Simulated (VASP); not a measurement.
Here is a VASP 6.6.1 calculation.

INCAR

```
PREC     = Accurate       # precision mode
ENCUT    = 520            # plane-wave cutoff, eV
EDIFF    = 1E-6           # SCF threshold, eV
ISMEAR   = 0              # smearing method
SIGMA    = 0.05           # smearing width, eV
LREAL    = False          # projectors in reciprocal space
LASPH    = True           # aspherical terms in the spheres
NELM     = 60             # most SCF steps
ALGO     = Normal         # electronic algorithm
ISIF     = 2              # what is computed and relaxed
LWAVE    = False          # write WAVECAR
LCHARG   = True           # write CHGCAR
LDIPOL   = True         
IDIPOL   = 3            
DIPOL    = 0.5 0.5 0.501
GGA      = PS             # functional
LVHAR    = True         
LVACPOTAV= True         
KPAR     = 2
```

File KPOINTS:

```
regular mesh
0
Gamma
  10 10 1
```

Contents of POSCAR:

```
Si8H                                    
1.0
    3.8436203400      0.0000000000      0.0000000000
   -1.9218101200      3.3286729000      0.0000000000
    0.0000000000      0.0000000000     30.5182783600
  Si              H             
     8     1
Direct
     1.0000000000000000    1.0000000000000000    0.3588181627470116
     0.6666669999999968    0.3333330000000032    0.3836835180895939
     0.6666669999999968    0.3333330000000032    0.4607052182404665
     0.3333330000000032    0.6666669999999968    0.4863734571669823
     0.3333330000000032    0.6666669999999968    0.5637034011890071
     0.0000000000000000    0.0000000000000000    0.5889055737012652
     0.0000000000000000    1.0000000000000000    0.6665825459146222
     0.6666669999999968    0.3333330000000032    0.6867564501213402
     0.0000000000000000    1.0000000000000000    0.3094026128297045
```

Potentials or basis: VASP PAW PBE potentials, release 64 (Si, H).

Launch:

```console
$ cat potpaw_PBE.64/Si/POTCAR potpaw_PBE.64/H/POTCAR > POTCAR
$ mpirun -np 2 vasp_std > vasp.out
```

**Question.** Estimate the work function of the upper face.

**Answer.** 4.62 eV.

**Question.** Predict the work function of the lower face.

**Answer.** 4.38 eV.

**Question.** What does it give for the band gap on the k mesh?

**Answer.** None (metal or under the smearing width).

**Question.** Estimate the largest force.

**Answer.** 0.008 eV/Å.

Forces in eV/Å, atoms in the order of the input:
```
Si   0.000  0.000 -0.005
Si   0.000  0.000  0.008
Si   0.000  0.000 -0.002
Si   0.000  0.000 -0.001
Si   0.000  0.000  0.006
Si   0.000  0.000 -0.003
Si   0.000  0.000 -0.002
Si   0.000  0.000  0.001
H    0.000  0.000 -0.002
```

Caveat: the PAW data sets were made with another functional, which shifts forces and pressure a little.

Time and hardware: the VASP run behind this took 4.5 min of wall time on 2 MPI ranks of Intel Xeon Platinum 8175M (Skylake/Cascade Lake). The host was shared, so the time is rough.
